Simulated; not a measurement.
Method: DFT PBE, scalar-relativistic, plane waves, PAW. Cutoff 420 eV, Γ-centred meshes of about 0.25 Å⁻¹ or finer for metals and 0.3 Å⁻¹ for insulators (2π included), Gaussian smearing. No spin polarisation.

Temperature and zero-point effects are left out.

Two forms of HfCl6 were relaxed alike.

A.

```
CELL_PARAMETERS angstrom
11.02742 0.00000 0.00000
0.00000 8.07443 0.00000
-1.32400 0.00000 6.42264
ATOMIC_POSITIONS crystal
Hf 0.00000 0.85496 0.75000
Hf 0.00000 0.14504 0.25000
Cl 0.50000 0.27880 0.25000
Cl 0.50000 0.52660 0.25000
Cl 0.50000 0.72120 0.75000
Cl 0.50000 0.47340 0.75000
Cl 0.85458 0.66948 0.57573
Cl 0.14542 0.66948 0.92427
Cl 0.87672 0.89916 0.02887
Cl 0.12328 0.89916 0.47113
Cl 0.14542 0.33052 0.42427
Cl 0.85458 0.33052 0.07573
Cl 0.12328 0.10084 0.97113
Cl 0.87672 0.10084 0.52887
```

B.

```
CELL_PARAMETERS angstrom
7.76100 0.00000 0.00000
-3.88050 6.72122 0.00000
0.00000 0.00000 6.83908
ATOMIC_POSITIONS crystal
Hf 0.00000 0.00000 0.15018
Cl 0.83801 0.16199 0.03614
Cl 0.83801 0.67602 0.03614
Cl 0.32398 0.16199 0.03614
Cl 0.33333 0.66667 0.34220
Cl 0.00000 0.00000 0.48879
Cl 0.33333 0.66667 0.63513
```

Problem. Which would you expect to be lower, and how large is the difference?

Solution. A is lower, by 26 meV/atom. A has space group P2/c (No. 13), 40.8 Å³/atom and a gap of 2.65 eV on its mesh; B has space group P3m1 (No. 156), 51.0 Å³/atom and a gap of 2.73 eV. Counting Cl atoms around Hf (those within 1.25 times the shortest such distance or 1.15 times the sum of covalent radii, 1.27 where that leaves under three), A has Hf 6 and B has Hf 4. A and B both hold Cl–Cl pairs. Both come from trial cells of a structure search, whose lowest cell (P1, 40.5 Å³/atom) lies 16 meV/atom below the lower of the two.

No dispersion correction is applied, so the spacing and binding between layers, chains or molecules are poorly described (P2/c, P3m1), and this can change margins and order among such cells. Spin–orbit coupling, which can matter for Hf, is left out. Kohn–Sham gaps at this level usually fall short of measured ones. A has imaginary phonons (to 42i cm⁻¹), so it is a saddle point at this level. With atoms moved at random, B came back. Some types were kept out of the candidates beforehand, so the set may lack a known form.

Wall times, where recorded: PBE cell relaxation (3 runs, 7 to 14 atoms), 16 s to 5 min each on 1 to 4 threads; PBE phonon run, 6.3 min on 3 threads. They ran on AMD EPYC 9R45 (Zen 5). Launch command of the longest: `dft run input.yaml --threads 3 --pin off --max-ram 7680MiB --backend cpu --events-out ev --progress --plain --runs-dir out`. This isn't a like-for-like benchmark. The hosts were shared, so the times are rough. The program was a development build.
